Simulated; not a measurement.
## What a trial cell of RuN2 relaxes into

Level of theory: DFT PBE, scalar-relativistic, plane waves, PAW. Cutoff 420 eV, Γ-centred k mesh, Gaussian smearing, no spin polarisation in the final step.

The start puts RuN2 on the sites of a reported SiS2 cell (I-42d, No. 122), with Ru in place of Si, N in place of S, at a guessed volume.

```xyz
6
Lattice="-2.0934 2.0934 3.3673 2.0934 -2.0934 3.3673 2.0934 2.0934 -3.3673" Properties=species:S:1:pos:R:3 pbc="T T T"
Ru    0.0000    0.0000    0.0000
Ru    0.0000    2.0934    1.6836
N     0.9513    1.0467    0.8418
N    -1.0467    1.1422    2.5255
N     1.1422    1.0467    4.2091
N     3.1402    0.9513   -0.8418
```

Cell and atoms relax at zero pressure; the relaxation can't lower the symmetry of the start. After a coarse first stage the cell is made exact in the group found at 0.06 Å.

Energies over the elements count from the elements' standard structures at the same level (N₂ as a molecule), with no empirical corrections.

Q: What does it relax into?

A: It ends in Fd-3m (No. 227). The result has the beta-cristobalite structure. Conventional cell: a = 8.357 Å. Ru has 4 N at 1.81 Å; N is coordinated by 2 Ru at 1.81 Å.

```
Ru N
1.0
     0.00000    4.17829    4.17829
     4.17829    0.00000    4.17829
     4.17829    4.17829    0.00000
Ru N
2 4
Direct
  0.75000 0.75000 0.75000
  0.50000 0.50000 0.50000
  0.12500 0.62500 0.62500
  0.62500 0.62500 0.12500
  0.62500 0.12500 0.62500
  0.62500 0.62500 0.62500
```

Q: What are its volume, energy, density and gap?

A: The volume per atom is 24.31 Å³. The density is 2.94 g/cm³ and the energy over the elements is 0.77 eV/atom. The gap on the 10×10×10 mesh is 0 eV (a metal).

The final run used a 10×10×10 mesh on its 6-atom cell and 0.10 eV smearing. The k mesh leaves about 4 meV/atom of noise in metals. Symmetry constrained the relaxation, so the result can be a saddle point.

Cost: 3 runs of about 17 core-minutes in all, on Intel Xeon Processor @ 2.50GHz (Skylake/Cascade Lake) (shared hosts).